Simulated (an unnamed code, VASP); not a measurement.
# Nb (Nb(100) film of 3 layers) in two plane-wave programs

Aim: how closely do two programs agree when they are given the same cell, functional and k mesh? The cell is taken from a series of runs on this material, whose earlier steps may have relaxed, scaled, displaced or heated it; both programs get it as it stands.

Method: plane waves, with VASP 6.6.1 beside it; PBEsol, in the unnamed code.

## 1. The starting structure

The cell holds 3 atoms: 3 Nb. Cell: a = 3.227 Å, b = 3.227 Å, c = 30.400 Å, α = 90.0°, β = 90.0°, γ = 90.0°. It derives from Nb. Vacuum lies along c.

Coordinates:

```xyz
3
Lattice="3.2266 0.0000 0.0000 0.0000 3.2266 0.0000 0.0000 0.0000 30.4000" Properties=species:S:1:pos:R:3
Nb    0.0000    0.0000    5.6992
Nb    1.6133    1.6133    7.1500
Nb    0.0000    0.0000    8.6008
```

## 2. VASP: zone-centre phonons, PBEsol

Second derivatives magnify differences that forces hide, and they need a tight electronic threshold.

Lines of VASP's logs that name or quote its potential files are left out.

Contents of INCAR:

```
SYSTEM = Nb
PREC = Accurate
ENCUT = 500
EDIFF = 1E-08
NELM = 120
ISMEAR = 1
SIGMA = 0.2
LREAL = .FALSE.
ALGO = Normal
GGA = PS
NBANDS = 25
LASPH = .TRUE.
LORBIT = 11
LWAVE = .FALSE.
LCHARG = .FALSE.
ISIF = 2
IBRION = 8
GGA_COMPAT = .FALSE.
NELMDL = -8
KPAR = 2
```

Contents of POSCAR:

```
Nb
1.0
    3.2265774373      0.0000000000      0.0000000000
    0.0000000000      3.2265774373      0.0000000000
    0.0000000000      0.0000000000     30.4000002640
Nb
3
Direct
    0.0000000000      0.0000000000      0.1874724525
    0.5000000000      0.5000000000      0.2351973664
    0.0000000000      0.0000000000      0.2829222803
```

Contents of KPOINTS:

```
Automatic mesh
0
Gamma
6 6 1
0 0 0
```

The projector-augmented-wave data sets are Nb_sv (PBE family, release 64).

Run with:

```
mpirun -np 2 vasp_std
```

Numbers of over 12 decimals in the logs are rounded to 6 here.

Output:

```text
[banner, memory and clock lines left out]
running    2 mpi-ranks, on    1 nodes
 distrk:  each k-point on    1 cores,    2 groups
 distr:  one band on    1 cores,    1 groups

 POSCAR found type information on POSCAR Nb
 POSCAR found :  1 types and       3 ions
|                                                                             |
|               ----> ADVICE to this user running VASP <----                  |
|                                                                             |
|     You enforced a specific xc type in the INCAR file but a different       |
|     [... a line on the potential file left out ...]
|     I HOPE YOU KNOW WHAT YOU ARE DOING!                                     |
|                                                                             |

 LDA part: xc-table for (Slater+PW92), standard interpolation
 POSCAR, INCAR and KPOINTS ok, starting setup
 FFT: planning ... GRIDC
 FFT: planning ... GRID_SOFT
 FFT: planning ... GRID
 WAVECAR not read
 entering main loop
       N       E                     dE             d eps       ncg     rms          rms(c)
DAV:   1     0.290296036433E+03    0.29030E+03   -0.21322E+04   772   0.120E+03
DAV:   2     0.611606305200E+01   -0.28418E+03   -0.27939E+03   659   0.420E+02
DAV:   3    -0.301840328627E+02   -0.36300E+02   -0.35353E+02   856   0.961E+01
DAV:   4    -0.338685578283E+02   -0.36845E+01   -0.36538E+01   814   0.324E+01
DAV:   5    -0.340300277266E+02   -0.16147E+00   -0.16084E+00   855   0.692E+00
DAV:   6    -0.340375110597E+02   -0.74833E-02   -0.74777E-02   856   0.122E+00
DAV:   7    -0.340377558184E+02   -0.24476E-03   -0.24456E-03   855   0.211E-01
DAV:   8    -0.340377678513E+02   -0.12033E-04   -0.12026E-04   864   0.393E-02    0.146E+01
DAV:   9    -0.309029235135E+02    0.31348E+01   -0.35722E+01   803   0.389E+01    0.709E+00
DAV:  10    -0.300051559530E+02    0.89777E+00   -0.12279E+01   857   0.216E+01    0.371E+00
DAV:  11    -0.296129254707E+02    0.39223E+00   -0.24475E+00   860   0.109E+01    0.153E+00
DAV:  12    -0.295972569859E+02    0.15668E-01   -0.21182E-01   781   0.412E+00    0.650E-01
DAV:  13    -0.295963356556E+02    0.92133E-03   -0.21192E-02   856   0.136E+00    0.176E-01
DAV:  14    -0.295969480248E+02   -0.61237E-03   -0.59866E-03   807   0.526E-01    0.101E-01
[...]
DAV:  24    -0.296029120478E+02   -0.76877E-05   -0.38020E-07   600   0.213E-03    0.334E-04
DAV:  25    -0.296029185541E+02   -0.65062E-05   -0.19143E-07   576   0.118E-03    0.377E-04
DAV:  26    -0.296029206016E+02   -0.20475E-05   -0.54509E-08   560   0.919E-04    0.214E-04
DAV:  27    -0.296029215436E+02   -0.94197E-06   -0.17641E-08   488   0.697E-04    0.720E-05
DAV:  28    -0.296029217618E+02   -0.21825E-06   -0.25362E-09   520   0.369E-04    0.653E-05
DAV:  29    -0.296029218711E+02   -0.10927E-06   -0.11640E-09   472   0.267E-04    0.681E-05
DAV:  30    -0.296029219272E+02   -0.56143E-07   -0.90645E-10   472   0.169E-04    0.171E-05
DAV:  31    -0.296029219282E+02   -0.99863E-09    0.46680E-10   448   0.120E-04
   1 F= -.29602922E+02 E0= -.29605744E+02  d E =0.846731E-02
 Linear response reoptimize wavefunctions to high precision
DAV:   1    -0.296029219385E+02   -0.10281E-07    0.28749E-10   480   0.976E-05
DAV:   2    -0.296029219386E+02   -0.61846E-10    0.55557E-10   448   0.705E-05
 Linear response DOF=           4
 Linear response progress:
  Degree of freedom:   1/  4
       N       E                     dE             d eps       ncg     rms          rms(c)
RMM:   1    -0.532936372078E+00   -0.53294E+00    0.63535E+00   894   0.255E+01
RMM:   2    -0.447448757554E+00    0.85488E-01   -0.52331E-01  1190   0.427E+00    0.233E-01
RMM:   3    -0.450203984371E+00   -0.27552E-02   -0.35006E-02  1562   0.110E+00    0.123E-01
RMM:   4    -0.450882478505E+00   -0.67849E-03   -0.10132E-02  1907   0.423E-01    0.362E-02
RMM:   5    -0.451349303122E+00   -0.46682E-03   -0.23161E-03  1955   0.181E-01    0.666E-02
RMM:   6    -0.451228182623E+00    0.12112E-03   -0.71454E-04  1831   0.997E-02    0.216E-02
RMM:   7    -0.451140983437E+00    0.87199E-04   -0.36988E-04  1696   0.813E-02    0.127E-02
RMM:   8    -0.451081409959E+00    0.59573E-04   -0.12934E-04  2023   0.385E-02    0.362E-03
RMM:   9    -0.451033360597E+00    0.48049E-04   -0.70439E-05  1710   0.254E-02    0.280E-03
RMM:  10    -0.451048444246E+00   -0.15084E-04   -0.36840E-05  1908   0.162E-02    0.806E-04
RMM:  11    -0.451053140504E+00   -0.46963E-05   -0.17406E-05  2127   0.928E-03    0.578E-04
RMM:  12    -0.451061465607E+00   -0.83251E-05   -0.10859E-05  1900   0.603E-03    0.238E-04
RMM:  13    -0.451064565703E+00   -0.31001E-05   -0.45203E-06  2116   0.376E-03    0.101E-04
RMM:  14    -0.451067335554E+00   -0.27699E-05   -0.33198E-06  1958   0.257E-03    0.803E-05
RMM:  15    -0.451068466699E+00   -0.11311E-05   -0.16109E-06  2100   0.179E-03    0.386E-05
RMM:  16    -0.451068874163E+00   -0.40746E-06   -0.10382E-06  2099   0.129E-03    0.580E-05
RMM:  17    -0.451070094357E+00   -0.12202E-05   -0.70620E-07  1619   0.107E-03    0.186E-05
RMM:  18    -0.451069913067E+00    0.18129E-06   -0.53451E-07  1909   0.759E-04    0.400E-05
RMM:  19    -0.451070137273E+00   -0.22421E-06   -0.33414E-07  1977   0.593E-04    0.421E-05
RMM:  20    -0.451069703586E+00    0.43369E-06   -0.25792E-07  1649   0.508E-04    0.972E-05
[...]
RMM:   1    -0.706562564804E+00   -0.70656E+00    0.62833E+00   553   0.253E+01
RMM:   2    -0.622766406429E+00    0.83796E-01   -0.54351E-01   748   0.432E+00    0.280E-01
RMM:   3    -0.626655098579E+00   -0.38887E-02   -0.40155E-02   931   0.114E+00    0.172E-01
RMM:   4    -0.628840293905E+00   -0.21852E-02   -0.10218E-02  1075   0.458E-01    0.133E-01
RMM:   5    -0.629274544556E+00   -0.43425E-03   -0.34362E-03  1117   0.256E-01    0.120E-01
RMM:   6    -0.628616563009E+00    0.65798E-03   -0.78223E-04  1046   0.150E-01    0.345E-02
RMM:   7    -0.628556393950E+00    0.60169E-04   -0.23558E-04  1206   0.683E-02    0.185E-02
RMM:   8    -0.628429321722E+00    0.12707E-03   -0.11615E-04  1160   0.451E-02    0.693E-03
RMM:   9    -0.628381073697E+00    0.48248E-04   -0.38263E-05  1176   0.267E-02    0.377E-03
RMM:  10    -0.628351405736E+00    0.29668E-04   -0.24974E-05  1300   0.132E-02    0.296E-03
RMM:  11    -0.628346216685E+00    0.51891E-05   -0.90772E-06  1234   0.741E-03    0.142E-03
RMM:  12    -0.628345969180E+00    0.24750E-06   -0.50722E-06  1190   0.507E-03    0.415E-04
RMM:  13    -0.628351929636E+00   -0.59605E-05   -0.23996E-06  1228   0.300E-03    0.378E-04
RMM:  14    -0.628356092057E+00   -0.41624E-05   -0.14091E-06  1170   0.210E-03    0.190E-04
RMM:  15    -0.628358479413E+00   -0.23874E-05   -0.39386E-07  1272   0.145E-03    0.181E-04
RMM:  16    -0.628359680384E+00   -0.12010E-05   -0.90535E-07  1183   0.104E-03    0.940E-05
RMM:  17    -0.628360186410E+00   -0.50603E-06    0.99164E-08  1269   0.750E-04    0.413E-05
RMM:  18    -0.628360641560E+00   -0.45515E-06   -0.49660E-07  1228   0.530E-04    0.305E-05
RMM:  19    -0.628361054941E+00   -0.41338E-06    0.43529E-08  1170   0.409E-04    0.187E-05
RMM:  20    -0.628361182210E+00   -0.12727E-06   -0.26945E-07  1205   0.321E-04    0.173E-05
RMM:  21    -0.628361260544E+00   -0.78334E-07    0.45228E-08  1269   0.244E-04    0.180E-05
RMM:  22    -0.628361340149E+00   -0.79606E-07   -0.92050E-08  1163   0.202E-04    0.175E-05
 first order change of Fermi-energy  -0.10553E+01
 force on displaced ion       1 direction 3 :   0.000   0.000 -12.549
 Linear response progress:
  Degree of freedom:   3/  4
       N       E                     dE             d eps       ncg     rms          rms(c)
RMM:   1    -0.547420982427E+00   -0.54742E+00    0.59375E+00   958   0.228E+01
RMM:   2    -0.450716294976E+00    0.96705E-01   -0.48824E-01  1217   0.378E+00    0.266E-01
RMM:   3    -0.454411264151E+00   -0.36950E-02   -0.36087E-02  1542   0.101E+00    0.137E-01
RMM:   4    -0.455204820511E+00   -0.79356E-03   -0.84841E-03  1772   0.375E-01    0.325E-02
RMM:   5    -0.455505248678E+00   -0.30043E-03   -0.22098E-03  1807   0.158E-01    0.193E-02
RMM:   6    -0.455469641292E+00    0.35607E-04   -0.54642E-04  1771   0.813E-02    0.593E-03
RMM:   7    -0.455396381089E+00    0.73260E-04   -0.23964E-04  1947   0.424E-02    0.189E-03
RMM:   8    -0.455386088892E+00    0.10292E-04   -0.10361E-04  1894   0.222E-02    0.129E-03
RMM:   9    -0.455393916840E+00   -0.78279E-05   -0.56818E-05  1981   0.138E-02    0.122E-03
RMM:  10    -0.455408923987E+00   -0.15007E-04   -0.27603E-05  1631   0.997E-03    0.522E-04
RMM:  11    -0.455419491068E+00   -0.10567E-04   -0.15037E-05  1903   0.641E-03    0.353E-04
RMM:  12    -0.455426300785E+00   -0.68097E-05   -0.89522E-06  1768   0.461E-03    0.783E-05
RMM:  13    -0.455427466926E+00   -0.11661E-05   -0.57351E-06  1947   0.309E-03    0.200E-04
RMM:  14    -0.455427326175E+00    0.14075E-06   -0.36762E-06  1952   0.217E-03    0.310E-04
RMM:  15    -0.455429004340E+00   -0.16782E-05   -0.23388E-06  1516   0.180E-03    0.262E-04
RMM:  16    -0.455429134565E+00   -0.13023E-06   -0.18079E-06  1853   0.125E-03    0.301E-04
RMM:  17    -0.455429233966E+00   -0.99401E-07   -0.12198E-06  1983   0.958E-04    0.341E-04
RMM:  18    -0.455429797257E+00   -0.56329E-06   -0.85062E-07  1569   0.804E-04    0.332E-04
RMM:  19    -0.455429947827E+00   -0.15057E-06   -0.63708E-07  1802   0.627E-04    0.342E-04
 first order change of Fermi-energy  -0.29662E-03
 force on displaced ion       2 direction 1 : -14.588   0.000   0.000
 Linear response progress:
  Degree of freedom:   4/  4
       N       E                     dE             d eps       ncg     rms          rms(c)
RMM:   1    -0.689513092583E+00   -0.68951E+00    0.67491E+00   633   0.233E+01
RMM:   2    -0.614764402497E+00    0.74749E-01   -0.50457E-01   759   0.375E+00    0.390E-01
RMM:   3    -0.640412992090E+00   -0.25649E-01   -0.56315E-02   792   0.124E+00    0.764E-01
RMM:   4    -0.618182756685E+00    0.22230E-01   -0.16124E-02   784   0.691E-01    0.136E-01
RMM:   5    -0.618226915665E+00   -0.44159E-04   -0.37210E-03  1005   0.260E-01    0.446E-02
RMM:   6    -0.618227672139E+00   -0.75647E-06   -0.82615E-04  1094   0.125E-01    0.198E-02
RMM:   7    -0.618137208419E+00    0.90464E-04   -0.24701E-04  1169   0.562E-02    0.113E-02
RMM:   8    -0.618075532132E+00    0.61676E-04   -0.85401E-05  1121   0.331E-02    0.411E-03
RMM:   9    -0.618079068987E+00   -0.35369E-05   -0.43061E-05  1170   0.182E-02    0.178E-03
RMM:  10    -0.618075149024E+00    0.39200E-05   -0.27680E-05  1189   0.108E-02    0.845E-04
RMM:  11    -0.618077896717E+00   -0.27477E-05   -0.17085E-05  1153   0.731E-03    0.399E-04
RMM:  12    -0.618080552291E+00   -0.26556E-05   -0.11880E-05  1253   0.475E-03    0.316E-04
RMM:  13    -0.618084494740E+00   -0.39424E-05   -0.83808E-06  1038   0.369E-03    0.180E-04
RMM:  14    -0.618087610844E+00   -0.31161E-05   -0.56333E-06  1177   0.278E-03    0.145E-04
[...]
RMM:  29    -0.618094812171E+00   -0.47307E-07   -0.45498E-07  1056   0.346E-04    0.539E-05
RMM:  30    -0.618094749000E+00    0.63171E-07   -0.40100E-07  1017   0.326E-04    0.711E-05
RMM:  31    -0.618094750525E+00   -0.15251E-08   -0.36195E-07  1086   0.297E-04    0.815E-05
RMM:  32    -0.618094761926E+00   -0.11401E-07   -0.29110E-07  1047   0.276E-04    0.902E-05
RMM:  33    -0.618094747240E+00    0.14686E-07   -0.29978E-07  1062   0.258E-04    0.995E-05
RMM:  34    -0.618094759710E+00   -0.12470E-07   -0.24257E-07  1023   0.241E-04    0.107E-04
RMM:  35    -0.618094771576E+00   -0.11866E-07   -0.22613E-07  1054   0.226E-04    0.113E-04
RMM:  36    -0.618094810317E+00   -0.38741E-07   -0.20454E-07  1224   0.216E-04    0.116E-04
 first order change of Fermi-energy   0.10085E-03
 force on displaced ion       2 direction 3 :  -0.000   0.000 -16.689
 Linear response finished
```

From OUTCAR (step 2):

```text
ion  position               nearest neighbor table
   1  0.000  0.000  0.187-   2 2.70   2 2.70   2 2.70   2 2.70   3 2.90
   2  0.500  0.500  0.235-   1 2.70   3 2.70   1 2.70   3 2.70   1 2.70   3 2.70   1 2.70   3 2.70

  LATTYP: Found a simple tetragonal cell.
 ALAT       =     3.2265774373
 C/A-ratio  =     9.4217482316

 Subroutine GETGRP returns: Found 16 space group operations
 (whereof  8 operations were pure point group operations)

The static configuration has the point symmetry C_4v.
 The point group associated with its full space group is D_4h.

 Found     10 irreducible k-points:

   k-points           NKPTS =     10   k-points in BZ     NKDIM =     10   number of bands    NBANDS=     25

   dimension x,y,z NGX =    24 NGY =   24 NGZ =  224
   dimension x,y,z NGXF=    48 NGYF=   48 NGZF=  448

   ENCUT  =  500.0 eV  36.75 Ry    6.06 a.u.   5.88  5.88 55.43*2*pi/ulx,y,z

   NELECT =      39.0000    total number of electrons

 k-points in reciprocal lattice and weights: Automatic mesh
   0.00000000  0.00000000  0.00000000       0.028
   0.16666667  0.00000000  0.00000000       0.111
   0.33333333  0.00000000  0.00000000       0.111
   0.50000000  0.00000000  0.00000000       0.056
   0.16666667  0.16666667  0.00000000       0.111
   0.33333333  0.16666667  0.00000000       0.222
   0.50000000  0.16666667  0.00000000       0.111
   0.33333333  0.33333333  0.00000000       0.111
   0.50000000  0.33333333  0.00000000       0.111
   0.50000000  0.50000000  0.00000000       0.028

 average (electrostatic) potential at core
       1 -89.4228       2 -88.5319       3 -89.4228

  Total       -0.4231552     -0.4231552      0.2278785      0.0000000     -0.0000000      0.0000000
  in kB       -2.1421627     -2.1421627      1.1536023      0.0000000     -0.0000000      0.0000000
  external PRESSURE =      -1.0435744 kB  Pullay stress =       0.0000000 kB

  energy-cutoff  :      500.00
  volume of cell :      316.49
      direct lattice vectors                 reciprocal lattice vectors
     3.226577437  0.000000000  0.000000000     0.309925926  0.000000000  0.000000000
     0.000000000  3.226577437  0.000000000     0.000000000  0.309925926  0.000000000
     0.000000000  0.000000000 30.400000264     0.000000000  0.000000000  0.032894737

 POSITION                                       TOTAL-FORCE (eV/Angst)
 -----------------------------------------------------------------------------------
      0.00000      0.00000      5.69916        -0.000000      0.000000     -0.103151
      1.61329      1.61329      7.15000        -0.000000      0.000000      0.000000
      0.00000      0.00000      8.60084         0.000000     -0.000000      0.103151
 -----------------------------------------------------------------------------------
    total drift:                                0.000000      0.000000      0.000021

 Eigenvectors and eigenvalues of the dynamical matrix
 ----------------------------------------------------

   1 f  =    8.112815 THz    50.974322 2PiTHz  270.614391 cm-1    33.551893 meV
             X         Y         Z           dx          dy          dz
      0.000000  0.000000  5.699163     0.000000   -0.000000   -0.408054
      1.613289  1.613289  7.150000    -0.000000    0.000000    0.816691
      0.000000  0.000000  8.600837     0.000000   -0.000000   -0.408054

   2 f  =    7.577520 THz    47.610965 2PiTHz  252.758875 cm-1    31.338092 meV
             X         Y         Z           dx          dy          dz
      0.000000  0.000000  5.699163     0.330156    0.238403   -0.000000
      1.613289  1.613289  7.150000    -0.662779   -0.478587   -0.000000
      0.000000  0.000000  8.600837     0.330156    0.238403    0.000000

   3 f  =    7.577520 THz    47.610965 2PiTHz  252.758875 cm-1    31.338092 meV
             X         Y         Z           dx          dy          dz
      0.000000  0.000000  5.699163     0.238403   -0.330156    0.000000
      1.613289  1.613289  7.150000    -0.478587    0.662779   -0.000000
      0.000000  0.000000  8.600837     0.238403   -0.330156    0.000000

   4 f  =    6.640902 THz    41.726019 2PiTHz  221.516651 cm-1    27.464552 meV
             X         Y         Z           dx          dy          dz
      0.000000  0.000000  5.699163    -0.000000    0.000000   -0.707107
      1.613289  1.613289  7.150000     0.000000   -0.000000    0.000000
      0.000000  0.000000  8.600837     0.000000   -0.000000    0.707107

   5 f  =    3.113939 THz    19.565456 2PiTHz  103.869825 cm-1    12.878211 meV
             X         Y         Z           dx          dy          dz
      0.000000  0.000000  5.699163    -0.535542    0.461731    0.000000
      1.613289  1.613289  7.150000    -0.000000    0.000000   -0.000000
      0.000000  0.000000  8.600837     0.535542   -0.461731   -0.000000

   6 f  =    3.113939 THz    19.565456 2PiTHz  103.869825 cm-1    12.878211 meV
             X         Y         Z           dx          dy          dz
      0.000000  0.000000  5.699163     0.461731    0.535542    0.000000
      1.613289  1.613289  7.150000     0.000000    0.000000    0.000000
      0.000000  0.000000  8.600837    -0.461731   -0.535542    0.000000

   7 f/i=    0.002735 THz     0.017184 2PiTHz    0.091225 cm-1     0.011310 meV
             X         Y         Z           dx          dy          dz
      0.000000  0.000000  5.699163     0.000000    0.000000   -0.577488
      1.613289  1.613289  7.150000     0.000000    0.000000   -0.577075
      0.000000  0.000000  8.600837     0.000000    0.000000   -0.577488

   8 f/i=    0.013310 THz     0.083628 2PiTHz    0.443969 cm-1     0.055045 meV
             X         Y         Z           dx          dy          dz
      0.000000  0.000000  5.699163    -0.529733    0.231394   -0.000000
      1.613289  1.613289  7.150000    -0.527762    0.230533   -0.000000
      0.000000  0.000000  8.600837    -0.529733    0.231394   -0.000000

   9 f/i=    0.013310 THz     0.083628 2PiTHz    0.443969 cm-1     0.055045 meV
             X         Y         Z           dx          dy          dz
      0.000000  0.000000  5.699163     0.231394    0.529733    0.000000
      1.613289  1.613289  7.150000     0.230533    0.527762    0.000000
      0.000000  0.000000  8.600837     0.231394    0.529733    0.000000

 ELASTIC MODULI CONTR FROM IONIC RELAXATION (kBar)
 Direction    XX          YY          ZZ          XY          YZ          ZX
 --------------------------------------------------------------------------------
 XX         -62.0691    -62.0691   -148.2323      0.0000      0.0000     -0.0000
 YY         -62.0691    -62.0691   -148.2323      0.0000      0.0000     -0.0000
 ZZ        -148.2323   -148.2323   -354.0055      0.0000      0.0000     -0.0000
 XY           0.0000      0.0000      0.0000      0.0000      0.0000      0.0000
 YZ           0.0000      0.0000      0.0000      0.0000    -94.3040     -0.0000
 ZX          -0.0000     -0.0000     -0.0000      0.0000     -0.0000    -82.6141
 --------------------------------------------------------------------------------
```

This run has no spin polarisation. Its electron count is odd, so without a moment it is a metal by construction. Energies printed during the response cycles are not total energies of the cell.

[end of part 1 of 2]

[Lines on the potential files, build, host, timing and source positions are cut from VASP's logs without a mark.]

[Logs are printed without paths, hosts, clocks, repeated set-up lines and the standing remarks that a program may print on its own settings, such as how far it seeks lower states.]

[Hosts, paths, dates, database ids (printed as entryN), source tags and the programs' standing remarks are cut or masked in the printed files.]

[VASP runs that did not converge can be left out without a line of their own.]
